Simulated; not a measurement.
# Is this ZnO structure stable?

The structure comes from a generated guess, relaxed at this level; another structure or a mixture of phases may lie lower.

Computed with an electronic-structure code, DFT PBE, scalar-relativistic, plane waves, PAW. Settings of the last relaxation (8-atom cell): 420 eV, 8×8×8 k points, Gaussian smearing of 0.02 eV, no spin polarisation.

Space group I4cm (No. 108). a = 6.463 Å, b = 6.463 Å, c = 5.286 Å, α = 90.00°, β = 90.00°, γ = 90.00°
```csv
atom,site,symmetry,x,y,z
Zn,8c,..m,0.3492,0.8492,0.5612
O,8c,..m,0.1504,0.3496,0.9391
```

Formation energies are uncorrected and refer to the elements' standard structures at the same level (O₂ as a molecule).

Task: These tests were run: energy against the elements; random kick, then relaxation without symmetry; phonons on a 2×2×2 q mesh. What do they show?

Result:

```
                                         test                         result
                  energy against the elements                 −1.352 eV/atom
random kick, then relaxation without symmetry                        returns
                    phonons on a 2×2×2 q mesh  no imaginary mode on the mesh
```

It fails none of these tests. Other phases of the system weren't compared here, so this isn't yet thermodynamic stability.

The kick test ran on a coarse mesh. The run for the phonons used an 8×8×8 k mesh.

Wall times, where recorded: PBE single point (8 atoms), 2.3 s; PBE cell relaxation (8 atoms), 17 s; PBE phonon run, 23 min. They ran on 4 threads of Arm Neoverse V2. Launch command: `dft run input.yaml --threads 4 --pin off --max-ram 8192MiB --backend cpu --events-out ev --progress --plain --runs-dir out`. The times give a sense of scale, and aren't a controlled comparison. The hosts were shared, and the program was a development build.
